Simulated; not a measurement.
All numbers below come from an electronic-structure code, DFT PBE, scalar-relativistic, plane waves, PAW. Settings: cutoff 420 eV, Γ-centred meshes spaced at most about 0.3 Å⁻¹, and about 0.25 Å⁻¹ or finer for metals (2π included), Gaussian smearing. Spin is collinear.

All energies are static (0 K, no zero-point motion).

Question: Order these relaxed structures of OsCl4 by energy, lowest first, with the energy over the lowest of them.
A.
(parallel moments up to 1.0 μB)
```
Os Cl
1.0
     4.28312   -4.88963    0.00000
     4.28312    4.88963    0.00000
     0.00000    0.00000    3.63193
Os Cl
1 4
Direct
  0.50000 0.50000 0.50000
  0.65941 0.34059 0.00000
  0.34059 0.65941 0.00000
  0.76529 0.76529 0.50000
  0.23470 0.23470 0.50000
```

B.
(parallel moments up to 1.6 μB)
```
Os Cl
1.0
    -2.43005    2.43005    6.96318
     2.43005   -2.43005    6.96318
     2.43005    2.43005   -6.96318
Os Cl
1 4
Direct
  0.00000 0.00000 0.00000
  0.50000 0.00000 0.50000
  0.00000 0.50000 0.50000
  0.16259 0.16259 0.00000
  0.83741 0.83741 0.00000
```

Answer: A (0 meV/atom), B (239 meV/atom). Forms: A Cmmm; B I4/mmm. Counting Cl atoms around Os (those within 1.25 times the shortest such distance or 1.15 times the sum of covalent radii): A has Os 6; B has Os 6. Origin: A, reached from a cell as deposited in COD, among other starts; B, invented.

No dispersion correction is applied, so the spacing and binding between layers, chains or molecules are poorly described (Cmmm, I4/mmm), and this can change margins and order among such cells. Spin–orbit coupling, which can matter for Os, is left out. The magnetic state reached may not be the lowest. Cells relaxed within their symmetry can be saddle points. Some structure types and database cells were kept out of the candidates from the start, so a known form may be missing.
